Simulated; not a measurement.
# Energy ranking of MgCd3O structures

Level of theory: DFT PBE, scalar-relativistic, plane waves, PAW. All cells share a 420 eV cutoff and Γ-centred k meshes spaced at most about 0.3 Å⁻¹ (about 0.25 or finer for metals, 2π included). No spin polarisation.

The zero of energy is the elements' standard structures at the same level (O₂ as a molecule); no fitted shifts are applied.

These are static total energies at zero pressure. The comparison covers the computed candidates alone.

Invented guesses were relaxed alike, and ends that match in structure were merged. ΔE counts from the first row. Coordination counts Cd or Mg atoms around O (for each partner element, those within 1.25 times its shortest distance or 1.15 times the sum of covalent radii, where it is the nearest in units of that sum or under 1.3; the shortest distance is added where it exceeds 1.18 times the sum of covalent radii). The ends were matched against large subsets of the Crystallography Open Database and the Materials Project, so a missing match doesn't prove that a structure is unreported.

| # | reached from | type and space group | atoms | Å³/atom | coordination | ΔE (meV/atom) | gap on mesh (eV) | in databases |
| --- | --- | --- | --- | --- | --- | --- | --- | --- |
| 1 | NdBPt3 type (P4mm) | P4mm (No. 99) | 5 | 20.5 | O 5 | 0 | 0.00 | no match |
| 2 | random cell | antiperovskite, Pm-3m (No. 221) | 5 | 20.8 | O 6 | 83 | 0.00 | no match |
| 3 | random cell | P4mm (No. 99) | 5 | 25.6 | O 4 | 160 | 0.00 | no match |
| 4 | CsVCl3 type (P6_3/mmc) | P6_3/mmc (No. 194) | 10 | 22.7 | O 6 from 2.9 Å | 455 | 0.00 | no match |

The lowest: Space group P4mm (No. 99), tetragonal, a = 4.343 Å, c = 5.426 Å. Around Mg lie 8 Cd at 3.08–3.25 Å, 4 O at 3.67 Å and 4 Cd at 3.71 Å; around Cd on a site of symmetry 4mm lie 1 O at 2.21 Å, 4 Mg at 3.08 Å and 4 Cd at 3.11 Å; Cd on a site of symmetry 2mm is surrounded by 2 O at 2.39 Å, 6 Cd at 3.07–3.11 Å, 2 Mg at 3.25 Å and 2 Mg at 3.71 Å; O is surrounded by 1 Cd at 2.21 Å, 4 Cd at 2.39 Å, 1 Cd at 3.21 Å and 4 Mg at 3.67 Å. Its energy over the elements is −0.19 eV/atom. A negative formation energy is needed for stability but isn't enough: competing phases decide. An observed structure of this formula, if there is one, may be missing.

```cif
data_structure
_symmetry_space_group_name_H-M 'P 1'
_symmetry_Int_Tables_number 1
_cell_length_a 4.3425
_cell_length_b 4.3425
_cell_length_c 5.4257
_cell_angle_alpha 90.000
_cell_angle_beta 90.000
_cell_angle_gamma 90.000
_cell_volume 102.32
loop_
_atom_site_label
_atom_site_type_symbol
_atom_site_fract_x
_atom_site_fract_y
_atom_site_fract_z
_atom_site_occupancy
Mg1 Mg 0.00000 0.00000 0.04270 1
Cd1 Cd 0.50000 0.50000 0.07856 1
Cd2 Cd 0.00000 0.50000 0.48792 1
Cd3 Cd 0.50000 0.00000 0.48792 1
O1 O 0.50000 0.50000 0.67081 1
```

The second: Space group Pm-3m (No. 221), cubic, a = 4.701 Å. Mg has 12 Cd at 3.32 Å; Cd has 2 O at 2.35 Å, 4 Mg at 3.32 Å and 8 Cd at 3.32 Å; O has 6 Cd at 2.35 Å. Counting Cd or Mg atoms around O, the first has O 5 and the second has O 6. Cells relaxed within their symmetry can be saddle points. Some structure types and database cells were kept out of the candidates from the start, so a known form may be missing.
